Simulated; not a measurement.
The calculation used DFT PBE, scalar-relativistic, plane waves, PAW. All cells share a 420 eV cutoff and Γ-centred k meshes spaced at most about 0.3 Å⁻¹ (about 0.25 or finer for metals, 2π included). Spin is collinear in cells that carry moments; the others ran without spin or lost their moments.

These are static total energies at zero pressure.

Two forms of GaCo were relaxed alike.

A. (no moments)

Space group Pm-3m (No. 221). a = 2.881 Å, b = 2.881 Å, c = 2.881 Å, α = 90.00°, β = 90.00°, γ = 90.00°
```csv
atom,site,symmetry,x,y,z
Ga,1b,m-3m,0.5000,0.5000,0.5000
Co,1a,m-3m,0.0000,0.0000,0.0000
```

B. (parallel moments up to 0.8 μB)

Space group P6_3/mmc (No. 194). a = 3.726 Å, b = 3.726 Å, c = 4.836 Å, α = 90.00°, β = 90.00°, γ = 120.00°
```
atom  site  symmetry       x       y       z
  Ga    2c      -6m2  0.3333  0.6667  0.2500
  Co    2a      -3m.  0.0000  0.0000  0.0000
```

**Question.** Which is lower in energy, and by how much?

**Answer.** A is lower, by 0.31 eV/atom. A has the caesium chloride type, space group Pm-3m (No. 221), 12.0 Å³/atom and no gap on its mesh; B has the nickel arsenide type, space group P6_3/mmc (No. 194), 14.5 Å³/atom and no gap. Counting all near atoms (those within 1.25 times the shortest distance at each site; a plus sign parts nearer from farther groups), A has Ga 8+6, Co 8+6 and B has Ga 6, Co 8. Their magnetic states differ too. The denser one is the lower, and pressure would at first widen the difference. In A, Ga has 8 Co at 2.50 Å and 6 Ga at 2.88 Å; around Co lie 8 Ga at 2.50 Å and 6 Co at 2.88 Å. In B, Ga is surrounded by 6 Co at 2.47 Å; Co has 2 Co at 2.42 Å and 6 Ga at 2.47 Å. Origin: A, reached from a cell as deposited in COD, among other starts; B, invented. Checks on A: no imaginary mode at Γ (other wave vectors untested).

A magnetic state wasn't ruled out in cells without spin, among them Pm-3m. Another magnetic order may lie lower. Cells relaxed within their symmetry can be saddle points.
